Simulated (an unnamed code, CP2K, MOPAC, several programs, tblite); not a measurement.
Energy against volume for ZnBr2 built on the fluorite prototype, at fixed shape and fractional coordinates, computed by several methods (PBE and r2SCAN, where shown, with plane waves in the unnamed code); the cell shown is that of r2SCAN. It is cubic, Fm-3m (No. 225); conventional cell a = 6.692 Å, 24.97 Å³ an atom. Around Zn lie 8 Br at 2.90 Å; around Br lie 4 Zn at 2.90 Å. Note: simulated data, non-magnetic, for a generated structure that need not be the stable one. Energies count from each curve's lowest point; fits are third-order Birch-Murnaghan.

```cif
data_structure
_symmetry_space_group_name_H-M 'Fm-3m'
_symmetry_Int_Tables_number 225
_cell_length_a 6.6920
_cell_length_b 6.6920
_cell_length_c 6.6920
_cell_angle_alpha 90.000
_cell_angle_beta 90.000
_cell_angle_gamma 90.000
_cell_volume 299.68
loop_
_atom_site_label
_atom_site_type_symbol
_atom_site_symmetry_multiplicity
_atom_site_Wyckoff_symbol
_atom_site_fract_x
_atom_site_fract_y
_atom_site_fract_z
_atom_site_occupancy
Zn1 Zn 4 a 0.00000 0.00000 0.00000 1
Br1 Br 8 c 0.25000 0.75000 0.75000 1
```

PBE, on the shape of its own relaxed cell:
```tsv
V (Å³/atom)	E (meV/atom)
24.190	13.65
24.962	3.26
25.734	0.00
26.506	2.66
27.278	10.30
```
V₀ = 25.75 Å³ an atom and B₀ = 41 GPa.

Q: GFN2-xTB (tblite), on the shape of the cell shown, as a cluster of 96 atoms at the zone centre, gives
```tsv
V (Å³/atom)	E (meV/atom)
21.977	180.03
23.475	76.82
24.973	21.10
26.472	0.00
27.970	3.58
```
What equilibrium volume and bulk modulus follow?

A: V₀ = 26.95 Å³ an atom and B₀ = 43 GPa.

PBE/DZVP (CP2K), on the shape of the cell shown:
```
V (Å³/atom)  E (meV/atom)
     21.977        109.60
     23.475         37.90
     24.973          4.93
     26.472          0.00
     27.970         14.48
```
V₀ = 26.05 Å³ an atom and B₀ = 40 GPa.

PM7 (MOPAC), on the shape of the cell shown, as a cluster of 96 atoms at the zone centre:
```
V (Å³/atom)  E (meV/atom)
     21.977         51.90
     23.475          7.48
     24.973          0.00
     26.472         18.99
     27.970         62.08
```
The points scatter about the fit by more than 0.3 meV an atom, so no fit is quoted.

light PBE (260 eV and a coarse mesh), on the shape of the cell shown:
```csv
V (Å³/atom),E (meV/atom)
22.975,60.84
23.974,16.48
24.973,1.81
25.972,0.00
26.971,8.31
27.970,19.02
```
The points scatter about the fit by more than 0.3 meV an atom, since at so low a cutoff the number of plane waves jumps with the volume, so no fit is quoted.

Wall-clock times, where recorded: PBE single point in the unnamed code (11 runs, 3 atoms), 0.38 to 0.95 s each on 2 threads. They ran on Arm Neoverse V1. Each time covers all that its run computed. The hosts were shared, so the times are rough. The unnamed code was a development build.
